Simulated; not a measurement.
Computed with DFT PBE, scalar-relativistic, plane waves, PAW. Cutoff 420 eV, Γ-centred meshes of about 0.25 Å⁻¹ or finer for metals and 0.3 Å⁻¹ for insulators (2π included), Gaussian smearing. No spin polarisation.

Relaxed structures of NaAl2O3, with energies over the first row. Coordination counts O atoms around Al and Na (those within 1.25 times the shortest such distance or 1.15 times the sum of covalent radii, 1.27 where that leaves under three; a plus sign parts nearer from farther groups; the shortest distance is added where it exceeds 1.18 times the sum of covalent radii; a slash parts the counts of unlike sites).

```json
{"#": "1", "form": "Cmc2_1", "sites": "Na 4a; Al 8b; O 8b, 4a", "V (Å³/atom)": "12.0", "coordination": "Na 1+1+3, Al 4", "ΔE (meV/atom)": "0"}
{"#": "2", "form": "P-3m1", "sites": "Na 1a; Al 2d; O 1b, 2d", "V (Å³/atom)": "14.6", "coordination": "Na 6+6 from 4.2 Å, Al 3+3", "ΔE (meV/atom)": "74"}
```

A further structure, relaxed alike:

```cif
data_structure
_symmetry_space_group_name_H-M 'C2/m'
_symmetry_Int_Tables_number 12
_cell_length_a 5.0586
_cell_length_b 8.7611
_cell_length_c 5.9028
_cell_angle_alpha 90.000
_cell_angle_beta 106.736
_cell_angle_gamma 90.000
_cell_volume 250.52
loop_
_atom_site_label
_atom_site_type_symbol
_atom_site_symmetry_multiplicity
_atom_site_Wyckoff_symbol
_atom_site_fract_x
_atom_site_fract_y
_atom_site_fract_z
_atom_site_occupancy
Na1 Na 4 g 0.50000 0.33342 0.00000 1
Al1 Al 2 c 0.00000 0.00000 0.50000 1
Al2 Al 4 h 0.50000 0.16646 0.50000 1
Al3 Al 2 b 0.50000 0.00000 0.00000 1
O1 O 8 j 0.77416 0.16711 0.32305 1
O2 O 4 i 0.27321 0.00000 0.32368 1
```

Q: Place it among the others.

A: It is the highest, 87 meV/atom above row 1, with space group C2/m (No. 12) and 10.4 Å³/atom. Counting O atoms around Al and Na, this cell has Na 6, Al 6/6 from 2.5 Å and row 1 has Na 1+1+3, Al 4. Around Na lie 6 O at 2.48–2.49 Å, 3 Na at 2.92 Å and 3 Al at 2.92 Å; Al on a site of symmetry 2/m has 6 O at 1.95–1.96 Å; Al on a site of symmetry 2 is surrounded by 6 O at 1.96 Å; O on a site of symmetry 1 has 3 Al at 1.96 Å, 2 Na at 2.48–2.49 Å and 1 Al at 2.49 Å; 2 more sites not described.

The k mesh leaves some 4 meV/atom of noise in the energy of each metallic cell. Weakly bound directions are ill-defined at this level, which has no dispersion term (P-3m1), and this can change margins and order among such cells. In P-3m1 an odd number of electrons in the primitive cell allows no gap without spin; a larger cell or a magnetic state could open one. Trial moments fell under 0.15 μB along the way in Cmc2_1 and P-3m1; another start might hold them. With atoms moved at random, the further cell went lower on a coarse mesh, which no converged run confirmed. With atoms moved at random, row 2 (by 112 meV/atom) fell into a lower structure. Row 1 had no clear such test and can be a saddle point.

Wall-clock times with 6 to 12 atoms in the input, where recorded: PBE single point (4 runs), 3.5 to 27 s each; PBE cell relaxation (3 runs), 23 s to 5.2 min each. They ran on one thread of Intel Xeon 6975P-C (Granite Rapids). Launch command: `dft run input.yaml --threads 1 --pin off --max-ram 2560MiB --backend cpu --events-out ev --progress --plain --runs-dir out`. The times give a sense of scale, and aren't a controlled comparison. The hosts were shared with other jobs. The program was a development build.
